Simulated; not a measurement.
The elements of this relaxed trial crystal are hidden behind letters.

```
lattice vectors (Å)
   4.3367    0.0000    0.0000
   0.0000    4.3367    0.0000
   0.0000    0.0000    4.3367
fractional positions
X 0.0000 0.0000 0.0000
Z 0.5000 0.5000 0.5000
Q 0.5000 0.0000 0.0000
Q 0.0000 0.5000 0.0000
Q 0.0000 0.0000 0.5000
```

The calculation used DFT PBE, scalar-relativistic, plane waves, PAW. Cutoff 420 eV, Γ-centred 10×10×10 mesh (5-atom cell), Gaussian smearing of 0.10 eV, collinear spin.

* Space group: Pm-3m (No. 221)
* Conventional cell: a = 4.337 Å
* Volume per atom: 16.31 Å³
* Density: 6.69 g/cm³
* Formation energy: −1.26 eV/atom
* Gap on the 10×10×10 mesh of the 5-atom cell: 0 eV (a metal)
* Net moment per atom: 1.07 μB

Energies are uncorrected and count from the elements' standard states at the same level.

Problem. X is a d-block element of period 6, Z is a d-block element of period 5 and Q is a p-block element of period 2. Which elements are they?

Solution. X = Hf, Z = Nb, Q = F, so the formula is HfNbF3, here in the cubic perovskite type. Density times volume gives a mean mass of 6.69 × 16.31/1.6605 = 65.7 u per atom, and this set has 65.7 u. Hf has 6 F at 2.17 Å; Nb is surrounded by 12 F at 3.07 Å; around F lie 2 Hf at 2.17 Å, 4 Nb at 3.07 Å and 8 F at 3.07 Å. Other sets within the hints have nearly the same mass, so mass alone doesn't settle it; this one was computed.

These runs have no spin–orbit coupling, which can matter for Hf. The magnetic state reached may not be the lowest. A structure relaxed within its symmetry needn't be a true minimum. Another cell of HfNbF3 relaxed alike but without spin, in Amm2, lies 0.82 eV/atom lower, so this cell isn't the stable form at this level.

Wall-clock times with 5 atoms in the input, where recorded: PBE single point, 11 s; PBE cell relaxation (3 runs), 82 s to 7.6 min each. They ran on one thread of Intel Xeon at 2.5 GHz (Skylake/Cascade Lake). Launch command: `dft run input.yaml --threads 1 --pin off --max-ram 2560MiB --backend cpu --events-out ev --progress --plain --runs-dir out`. Each time covers all that its run computed. The hosts were shared, and the program was a development build.
